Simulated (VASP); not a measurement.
MgCl2 under changes of volume

One of the cells (22.305 Å³/atom); the others are scaled copies at fixed shape and fractional positions:

```xyz
3
Lattice="4.4775 0.0000 0.0000 0.0000 4.4775 0.0000 0.0000 0.0000 3.3377" Properties=species:S:1:pos:R:3 pbc="T T T"
Mg    0.0000    0.0000    0.0000
Cl    2.2388    0.0000    1.6688
Cl    0.0000    2.2388    1.6688
```

The cell was built by a generator and needn't be a form met in nature.

| Property | Result |
| --- | --- |
| Program | VASP 6.6.1 |
| Functional | PBE |
| Potentials or basis | VASP PAW PBE potentials, release 64 (Mg, Cl) |
| Cutoff | 520 eV |
| k mesh | 6 × 6 × 8 |
| Occupations | fermi-dirac, width 0.05 eV |
| Spin | no spin polarisation |

| volume (Å³/atom) | energy over the lowest point (meV/atom) | pressure (GPa) | gap on the mesh (eV) |
| --- | --- | --- | --- |
| 20.555 | ? | ? | ? |
| 20.993 | 3.72 | 1.9 | 1.07 |
| 21.430 | 0.00 | 0.8 | 1.03 |
| 22.305 | 0.68 | -1.1 | 0.95 |
| 22.742 | 4.53 | -1.8 | 0.91 |
| 23.179 | 10.41 | -2.5 | 0.88 |

**Question.** What does the run at 20.555 Å³/atom give?

**Answer.** Energy over the lowest point 10.57 meV/atom; pressure 3.1 GPa; gap on the mesh 1.10 eV.

Worked out: A Birch-Murnaghan fit of order 3 (a polynomial in V^(-2/3)) to the other rows has its minimum at 21.80 Å³/atom with B0 = V·E''(V) = 47 GPa and B' = 4.4 at fixed shape and positions, which overstates the stiffness. It gives 10.58 meV/atom at 20.555 Å³/atom, against the run's 10.57, and -dE/dV = 3.1 GPa, against 3.1. A straight line through the other rows of the gap, of slope -1.95 eV per unit of ln V, extrapolates to 1.11 eV, against the run's 1.10.

Energies are extrapolated to zero smearing.

A mesh can miss the band edges.

Time and hardware: 6 timed runs behind this (PBE equation of state; inputs of 3 atoms) took 23 to 37 s of wall time each (median 33 s), on one MPI rank of Intel Xeon Platinum 8488C (Sapphire Rapids). Launch command: `mpirun -np 1 vasp_std > vasp.out`. The hosts were shared, so the times are rough.
